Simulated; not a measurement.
An ordered 4-atom cell of Zn2TeS on the zincblende lattice (P-4m2): a single-point calculation in a PAW code (r2SCAN). The cell was relaxed beforehand with r2SCAN.

input.yaml:
```yaml
crystal:
  lattice:
    - [4.0824694025, 0.0, 0.0]
    - [0.0, 4.0824694025, 0.0]
    - [0.0, 0.0, 5.7243019652]
  atoms:
    - { symbol: S, position: [0.0, 0.0, 0.0] }
    - { symbol: Zn, position: [0.0, 0.5, 0.7813421489] }
    - { symbol: Te, position: [0.5, 0.5, 0.5] }
    - { symbol: Zn, position: [0.5, 0.0, 0.2186578511] }
kpoints:
  mp_grid: { grid: [6, 6, 4] }
  band_path:
    path:
      - [0.0, 0.0, 0.0]
      - [0.0, 0.5, 0.0]
      - [0.5, 0.5, 0.0]
      - [0.0, 0.0, 0.5]
      - [0.0, 0.5, 0.5]
      - [0.5, 0.5, 0.5]
    npoints: 1
hamiltonian:
  xc: r2scan
scf:
  occupations: { method: fixed }
  n_extra_bands: 5
output:
  forces: true
  stress: true
  eigenvalues: true
```

Command: `dft run input.yaml --threads 2 --pin off --max-ram 2211MiB --backend cpu --events-out ev --progress --plain --runs-dir out`.

Main lines of the log:
```
scf.n_extra_bands = 5 over 23 filled bands (N_el = 46.0): the run solves 28 bands
Functional definition: r2SCAN
Crystal: 4 atoms, lattice volume = 95.404 Å³
Basis set: ecut = 500 eV, 2461 PW (Γ)
Symmetry: 8 space group operations
Space group: P-4m2 (ITA 115)
k-points: 30 of 144 (time reversal used)
Free energy (F): -14554.805990 eV
Fermi energy:    6.562047 eV
--- Forces (eV/Å), atoms counted from 1 ---
  atom   1  S       0.00000      0.00000      0.00000
  atom   2  Zn      0.00000      0.00000      0.00309
  atom   3  Te      0.00000      0.00000      0.00000
  atom   4  Zn      0.00000      0.00000    -0.00309
--- Stress (GPa, compression-positive) ---
       -0.016215       0.000000       0.000000
        0.000000      -0.016215       0.000000
        0.000000       0.000000      -0.020816
  P = ⅓ Tr σ = -0.0177 GPa (-0.177 kbar)
```

The file bands.tsv (bands near the Fermi energy, numbered from 0, rounded):
```tsv
# k_distance	band_18	band_19	band_20	band_21	band_22	band_23	band_24	band_25	band_26
# fermi_ev = 6.562047
# [0, 0, 0] at k_distance = 0.000000
# [0, 0.5, 0] at k_distance = 0.769532
# [0.5, 0.5, 0] at k_distance = 1.539065
# [0, 0, 0.5] at k_distance = 2.757900
# [0, 0.5, 0.5] at k_distance = 3.527433
# [0.5, 0.5, 0.5] at k_distance = 4.296965
# levels_relative_to = fermi_ev
0.000	-2.795	-2.795	-0.337	0.000	0.000	1.418	3.076	3.441	5.579
0.770	-4.360	-2.881	-2.755	-2.085	-0.332	3.469	4.778	5.321	5.768
1.539	-5.210	-2.946	-2.447	-2.447	-2.015	2.601	3.159	3.193	3.193
2.758	-2.849	-2.388	-2.388	-0.733	-0.733	3.207	3.512	4.198	4.873
3.527	-5.344	-2.062	-1.289	-1.065	-0.243	2.015	3.331	5.804	5.943
4.297	-5.107	-3.229	-3.073	-3.073	-2.790	5.005	5.172	5.172	5.709
```
In order the rows are Γ, X, M, Z, R, A.

With r2SCAN the gap is 1.42 eV and direct, at Γ. The gap is the least over the mesh and the extra points. The mean stress is close to zero (-0.02 GPa).

The cell comes from a prototype generator: it can be a known phase or a hypothetical one. Spin polarisation is off.

No spin-orbit coupling is included; it can move band edges with weight on the heavy atoms by tenths of an eV.

Cost: 4 timed runs behind this (inputs of 4 atoms) needed 4.1 to 16 s of wall time each, on 2 threads (processor not recorded). Among them: r2SCAN single point, 5 s; r2SCAN relaxation, 16 s. Each time covers all that its run computed. The program was a development build.
